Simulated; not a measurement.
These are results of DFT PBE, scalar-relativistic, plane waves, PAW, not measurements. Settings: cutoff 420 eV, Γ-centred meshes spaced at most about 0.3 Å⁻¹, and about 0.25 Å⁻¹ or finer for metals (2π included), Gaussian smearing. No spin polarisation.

Each guess is relaxed in cell and atoms at zero pressure, on a coarse mesh first where it starts far from rest and then on a converged one. The steps can't lower the symmetry of the start, but it can rise. Energies are static (0 K, no zero-point motion).

Two unrelaxed guesses for ScAs4:

A.

```xyz
5
Lattice="2.3722 -3.4721 0.0000 2.3722 3.4721 0.0000 0.0000 0.0000 8.4255" Properties=species:S:1:pos:R:3 pbc="T T T"
Sc    0.0000    0.0000    0.0000
As    2.3722    0.0000    6.0077
As    2.3722    0.0000    2.4179
As    2.3722    1.4187    4.2128
As    2.3722   -1.4187    4.2128
```

B.

```xyz
5
Lattice="-3.4552 3.4552 2.1452 3.4552 -3.4552 2.1452 3.4552 3.4552 -2.1452" Properties=species:S:1:pos:R:3 pbc="T T T"
Sc    0.0000    0.0000    0.0000
As    1.4149    4.1699    0.0000
As    2.0404   -0.7147    2.1452
As    2.7406    1.4149    0.0000
As    0.7146    2.0404    2.1453
```

Question: Where do they end, and which end is lower?

Answer: B ends lower, by 116 meV/atom. A: Cmmm at 27.8 Å³/atom → Cmmm at 21.6 Å³/atom; B: I4/m at 20.5 Å³/atom → I4/m at 20.0 Å³/atom. Counting As atoms around Sc (those within 1.25 times the shortest such distance or 1.15 times the sum of covalent radii, 1.27 where that leaves under three), the end of A has Sc 8 and the end of B has Sc 12. The end of A holds As–As nets (shortest 2.43 Å); the end of B holds As–As chains (shortest 2.52 Å). End of A. Conventional cell: a = 5.221 Å, b = 5.364 Å, c = 7.724 Å. Sc has 8 As at 2.91–2.97 Å; As on a site of symmetry mm2 has 1 As at 2.57 Å, 2 As at 2.85 Å and 4 Sc at 2.91–2.97 Å; around As on a site of symmetry m2m lie 1 As at 2.43 Å, 2 As at 2.62 Å and 3 As at 2.85–2.93 Å. End of B. Conventional cell: a = 7.411 Å, c = 3.649 Å. Sc has 12 As at 3.01–3.08 Å and 2 Sc at 3.65 Å; around As lie 2 As at 2.52 Å and 3 Sc at 3.01–3.08 Å.

Ends held by symmetry can be saddle points.
